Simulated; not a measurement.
A generator proposed this cell of HfAl3N4.

```
Hf Al N
1.0
     4.75687    0.00000    0.00000
     0.00000    4.75687    0.00000
     0.00000    0.00000    4.75687
Hf Al N
1 3 4
Direct
  0.00000 0.00000 0.00000
  0.50000 0.00000 0.50000
  0.50000 0.50000 0.00000
  0.00000 0.50000 0.50000
  0.00000 0.50000 0.00000
  0.50000 0.50000 0.50000
  0.00000 0.00000 0.50000
  0.50000 0.00000 0.00000
```

Level of theory: DFT PBE, scalar-relativistic, plane waves, PAW. Cutoff 420 eV; k points 4×4×4 on the computed 8-atom cell (Γ-centred); Gaussian smearing, width 0.10 eV; no spin polarisation.

The zero of energy is the elements' standard structures at the same level (N₂ as a molecule); no fitted shifts are applied.

Question: How far from equilibrium is it?

Answer: The pressure is -35.3 GPa (it wants to contract), the largest force is 0.00 eV/Å (symmetry fixes the atoms), and the energy is −0.45 eV/atom against the elements. The shortest distance is 2.38 Å.

Question: How much does it gain on relaxing, and where does it end?

Answer: Relaxing gains about 0.54 eV/atom (the start's value is from the coarse mesh, so the gain is rough) in 12 ionic steps and ends at −0.98 eV/atom on the finer mesh. The symmetry stays Pm-3m (No. 221). The volume per atom shrinks by 27.5 %, from 13.5 to 9.7 Å³. The shortest distance goes from 2.38 Å (Al–N and Hf–N) to 2.14 Å (Al–N and Hf–N). Conventional cell: a = 4.272 Å. Hf is surrounded by 6 N at 2.14 Å and 12 Al at 3.02 Å; around Al lie 6 N at 2.14 Å, 4 Hf at 3.02 Å and 8 Al at 3.02 Å; around N on a site of symmetry 4/mmm lie 2 Hf at 2.14 Å and 4 Al at 2.14 Å; 1 more site not described.

The last run used a 10×10×10 mesh for its 8-atom cell and Gaussian smearing of 0.10 eV. These runs have no spin–orbit coupling, which can matter for Hf. The relaxation can't lower the symmetry of the start. A structure relaxed within its symmetry needn't be a true minimum. Another cell of HfAl3N4 relaxed alike, in P-4m2, lies 197 meV/atom lower, so this cell isn't the stable form at this level.

Wall time of the runs with 8 atoms in the input, where recorded: PBE single point, 3.9 s; PBE cell relaxation (3 runs), 29 s to 1.8 min each. They ran on one thread of Intel Xeon Platinum 8259CL (Skylake/Cascade Lake). Launch command: `dft run input.yaml --threads 1 --pin off --max-ram 2560MiB --backend cpu --events-out ev --progress --plain --runs-dir out`. This isn't a like-for-like benchmark. The hosts were shared, and the program was a development build.
